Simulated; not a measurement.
## Ga started on a Zn site and Zn started on an Al site, 5.26 Å apart on the ideal sites in spinel ZnAl2O4, 56 atoms, charge 0

Method: DFT, PBEsol, PAW, plane waves.

Command:

```sh
dft run in.yaml --threads 8 --pin off --max-ram 13300MiB --runs-dir r --events-out ev --progress --plain
```

The input less its lattice and atoms:

```yaml
crystal:
  symmetry: { detect: false }
kpoints:
  mp_grid: { grid: [1, 1, 1], shift: [0.25, 0.25, 0.25] }
hamiltonian:
  xc: pbesol
scf:
  occupations: { method: fermi_dirac, width: 0.01 }
relax:
  f_tol: 0.03
  max_steps: 80
  escape_saddle: false
  adjacent_minimum: "off"
output:
  forces: true
  eigenvalues: true
  populations: true
```

Start:

```xyz
56
Lattice="8.0908 0.0000 0.0000 0.0000 8.0908 0.0000 0.0000 0.0000 8.0908" Properties=species:S:1:pos:R:3 pbc="T T T"
Ga    7.0730    2.9988    3.0547
Zn    4.0288    8.0721    8.0452
Zn    3.0003    7.0885    3.0219
Zn    3.0346    3.0080    7.0813
Zn    0.9803    1.0275    0.9923
Zn    7.0909    7.0726    7.0724
Zn    5.0902    5.0446    1.0123
Zn    5.0620    1.0007    5.0265
Zn    1.0121    5.0260    5.0471
O     4.1316    0.1106    1.9233
O     5.9762    1.9317    1.9129
O     4.1537    1.9259    0.1200
O     5.9331    0.1201    0.1273
O     0.0961    4.1793    1.8976
O     1.9135    5.9735    1.9268
O     0.0951    5.9613    0.1141
O     1.9132    4.1423    0.1089
O     0.1110    0.0850    5.9667
O     1.8815    1.8941    5.9730
O     0.0854    1.9013    4.1503
O     1.9135    0.0828    4.1488
O     2.1436    2.0984    2.1514
O     3.8697    3.9270    2.1605
O     3.9106    2.1358    3.9632
O     2.1481    3.9275    3.8872
O     4.1444    4.1316    5.9245
O     5.9460    5.9958    5.9645
O     4.1651    5.9934    4.1865
O     5.9583    4.1445    4.1459
O     6.1424    6.1887    2.1309
O     8.0186    7.9867    2.1378
O     7.9851    6.1868    3.9020
O     6.1917    7.9780    3.9148
O     6.1794    2.1505    6.1572
O     7.9574    3.9400    6.1735
O     7.9868    2.1607    7.9844
O     6.1365    3.9097    7.9579
O     2.1553    6.1653    6.1569
O     3.9007    7.9772    6.1843
O     3.9180    6.1536    7.9905
O     2.1193    7.9631    7.9747
Al    6.0380    2.0427    8.0696
Al    6.0393    0.0413    2.0227
Al    8.0612    4.0448    8.0507
Al    1.9735    6.0906    0.0438
Al    0.0190    0.0076    4.0415
Al    4.0129    4.0724    4.0577
Al    2.0229    2.0241    4.0711
Al    2.0314    4.0563    2.0255
Al    4.0266    2.0371    2.0443
Al    6.0940    6.0692    4.0333
Al    2.0373    8.0676    6.0848
Al    6.0772    4.0266    6.0724
Al    8.0837    6.0617    2.0014
Al    0.0038    1.9771    6.0247
Al    4.0237    6.0335    6.0601
```

Steps:

```csv
step,energy less the first (eV),largest force component (eV/Å)
start,0.000,3.498
1,-1.694,1.830
2,-2.488,0.141
3,-2.506,0.020
4,-2.506,0.020
```

A structure on the way, about -2.49 eV from the start:

```xyz
56
Lattice="8.0908 0.0000 0.0000 0.0000 8.0908 0.0000 0.0000 0.0000 8.0908" Properties=species:S:1:pos:R:3 pbc="T T T"
Ga    7.0744    3.0324    3.0374
Zn    4.0500    8.0838    8.0899
Zn    3.0384    7.0878    3.0155
Zn    3.0419    3.0334    7.0908
Zn    1.0048    0.9956    0.9976
Zn    7.0658    7.0884    7.0857
Zn    5.0323    5.0642    1.0016
Zn    5.0341    0.9965    5.0538
Zn    1.0106    5.0616    5.0563
O     4.2107    0.1717    2.0521
O     6.0123    1.9648    1.9694
O     4.2116    2.0542    0.1701
O     6.0991    0.1713    0.1716
O     0.0574    4.1129    1.9564
O     1.8792    5.9335    1.9212
O     0.0757    5.9146    0.1297
O     1.8647    4.1311    0.1266
O     0.0853    0.1278    5.9205
O     1.8859    1.9240    5.9332
O     0.0645    1.9587    4.1162
O     1.8707    0.1303    4.1304
O     2.1174    2.1346    2.1378
O     3.9325    3.9355    2.1573
O     3.9322    2.1548    3.9408
O     2.1171    3.9274    3.9251
O     4.1710    4.1283    5.9138
O     5.9600    5.9355    5.9345
O     4.1723    5.9234    4.1312
O     5.9962    4.1132    4.1103
O     6.1738    6.1753    2.1376
O     7.9813    7.9780    2.1536
O     7.9655    6.1691    3.9330
O     6.1966    7.9846    3.9412
O     6.1825    2.1329    6.1686
O     7.9692    3.9323    6.1655
O     7.9806    2.1541    7.9771
O     6.1892    3.9408    7.9794
O     2.1052    6.1571    6.1602
O     3.8776    7.9329    6.0433
O     3.8773    6.0353    7.9295
O     1.9822    7.9263    7.9303
Al    6.0686    2.0278    8.0778
Al    6.0693    8.0837    2.0293
Al    8.0776    4.0423    8.0659
Al    1.9996    6.0609    8.0795
Al    8.0856    8.0690    4.0422
Al    4.0162    4.0483    4.0391
Al    2.0427    2.0182    4.0428
Al    2.0393    4.0407    2.0114
Al    4.0267    2.0239    2.0261
Al    6.0598    6.0930    4.0430
Al    2.0071    8.0768    6.0603
Al    6.0578    4.0434    6.0876
Al    8.0755    6.0841    2.0210
Al    8.0830    2.0166    6.0866
Al    4.0216    6.0564    6.0576
```

End:

```xyz
56
Lattice="8.0908 0.0000 0.0000 0.0000 8.0908 0.0000 0.0000 0.0000 8.0908" Properties=species:S:1:pos:R:3 pbc="T T T"
Ga    7.0846    3.0447    3.0444
Zn    4.0364    8.0861    8.0862
Zn    3.0336    7.0852    3.0315
Zn    3.0339    3.0324    7.0845
Zn    1.0074    0.9972    0.9967
Zn    7.0724    7.0848    7.0841
Zn    5.0372    5.0588    0.9972
Zn    5.0371    0.9972    5.0578
Zn    0.9992    5.0502    5.0501
O     4.2129    0.1730    2.0584
O     6.0184    1.9784    1.9780
O     4.2126    2.0585    0.1724
O     6.0988    0.1728    0.1725
O     0.0655    4.1166    1.9620
O     1.8871    5.9382    1.9172
O     0.0814    5.9184    0.1287
O     1.8673    4.1328    0.1285
O     0.0819    0.1292    5.9182
O     1.8871    1.9181    5.9375
O     0.0658    1.9626    4.1163
O     1.8677    0.1292    4.1324
O     2.1202    2.1354    2.1349
O     3.9294    3.9419    2.1551
O     3.9296    2.1557    3.9412
O     2.1105    3.9246    3.9236
O     4.1686    4.1329    5.9179
O     5.9576    5.9382    5.9376
O     4.1688    5.9188    4.1323
O     6.0021    4.1167    4.1161
O     6.1751    6.1716    2.1351
O     7.9819    7.9803    2.1553
O     7.9642    6.1614    3.9240
O     6.1958    7.9809    3.9412
O     6.1748    2.1352    6.1710
O     7.9638    3.9243    6.1610
O     7.9816    2.1556    7.9800
O     6.1952    3.9417    7.9801
O     2.1017    6.1529    6.1525
O     3.8759    7.9269    6.0306
O     3.8758    6.0310    7.9263
O     1.9801    7.9268    7.9264
Al    6.0693    2.0294    8.0848
Al    6.0695    8.0855    2.0291
Al    8.0802    4.0405    8.0687
Al    2.0065    6.0576    8.0728
Al    8.0808    8.0693    4.0403
Al    4.0184    4.0408    4.0399
Al    2.0357    2.0196    4.0406
Al    2.0354    4.0412    2.0188
Al    4.0340    2.0295    2.0288
Al    6.0593    6.0869    4.0409
Al    2.0068    8.0735    6.0573
Al    6.0589    4.0411    6.0862
Al    8.0808    6.0865    2.0189
Al    8.0808    2.0193    6.0860
Al    4.0219    6.0575    6.0568
```

The run converged.

Time: 13 s of wall time on 8 threads of a Platinum 8488C processor, on a host shared with other runs; peak host memory 1.2 GiB.

Problem. How much energy did the relaxation gain, and which atom moved most?

Solution. 2.51 eV in 4 steps, from a start with small random displacements; atom 13 (O) moved 0.18 Å, the median atom 0.04 Å (drift of the whole cell removed).

The one k point has no symmetry partners, which can distort the end along one axis.

Hardware: 8 threads of Intel Xeon Platinum 8488C. The machine was shared, and the program was a development build.
